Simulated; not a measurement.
TiTe: relaxation of cell and atoms with LDA

The system is TiTe.

```
CELL_PARAMETERS angstrom
0.00000 3.05007 3.05007
3.05007 0.00000 3.05007
3.05007 3.05007 0.00000
ATOMIC_POSITIONS crystal
Ti 0.50000 0.50000 0.50000
Te 0.00000 0.00000 0.00000
```

The cell comes from a database or a generator and needn't be the stable form of this composition.

| Item | Value |
| --- | --- |
| Program | unnamed code |
| Task | relaxation of cell and atoms |
| Functional | LDA |
| Potentials or basis | built-in PAW |
| Cutoff | 420 eV (not typed: the program's choice for these potentials) |
| k mesh | 8 × 8 × 8 |
| Occupations | fermi-dirac, width 0.05 eV |
| Spin | no spin polarisation |

The relaxed volume is 20.94 Å³/atom and the relaxed cell is a = 3.898 Å, b = 3.898 Å, c = 3.898 Å, α = 60.00°, β = 60.00°, γ = 60.00°. The space group after relaxing (to 0.05 Å) is Fm-3m (No. 225). The energy gained by relaxing is 448.5 meV/atom, the ionic steps are 6 and the pressure after relaxing is 0.0 GPa. The band gap on the k mesh is none (metal or under the smearing width).

Step by step:
| step | energy change (eV) | largest force (eV/Å) | volume (Å³) |
| --- | --- | --- | --- |
| 1 | 0.0000 | 0.0000 | 56.75 |
| 2 | -0.6374 | 0.0000 | 48.85 |
| 3 | -0.8987 | 0.0000 | 41.72 |
| 4 | -0.8988 | 0.0000 | 41.93 |
| 5 | -0.8988 | 0.0000 | 41.88 |
| 6 | -0.8971 | 0.0000 | 41.88 |

Final structure:
```
Ti Te
1.0
     0.00000    2.75627    2.75627
     2.75627    0.00000    2.75627
     2.75627    2.75627    0.00000
Ti Te
1 1
Direct
  0.50000 0.50000 0.50000
  0.00000 0.00000 0.00000
```

Levels at points of the mesh, in eV from the Fermi level:
```tsv
k point	band 11	band 12	band 13	band 14	band 15	band 16	band 17	band 18
(0.00, 0.00, 0.00)	-1.24	-1.24	-1.24	-0.88	-0.88	-0.88	-0.54	-0.54
(0.00, 0.00, -0.50)	-7.24	-4.02	-4.02	0.36	0.36	0.67	2.45	3.88
(0.00, -0.50, -0.50)	-6.20	-3.37	-3.37	-2.27	0.03	0.79	0.79	0.97
```

Wall time 6.4 s on 2 threads of Intel(R) Xeon(R) Platinum 8259CL CPU @ 2.50GHz (Skylake/Cascade Lake), on a shared host, peak memory 0.42 GiB.

Caveat: the volume moved by over 15 %; the plane-wave basis is chosen anew once the cell has moved, so the energies of steps on either side of that aren't comparable; the PAW data sets come from PBE, with cores solved anew for the run's functional, which leaves a small shift of forces and pressure. The run has no spin-orbit coupling, so splittings on Te are missing.
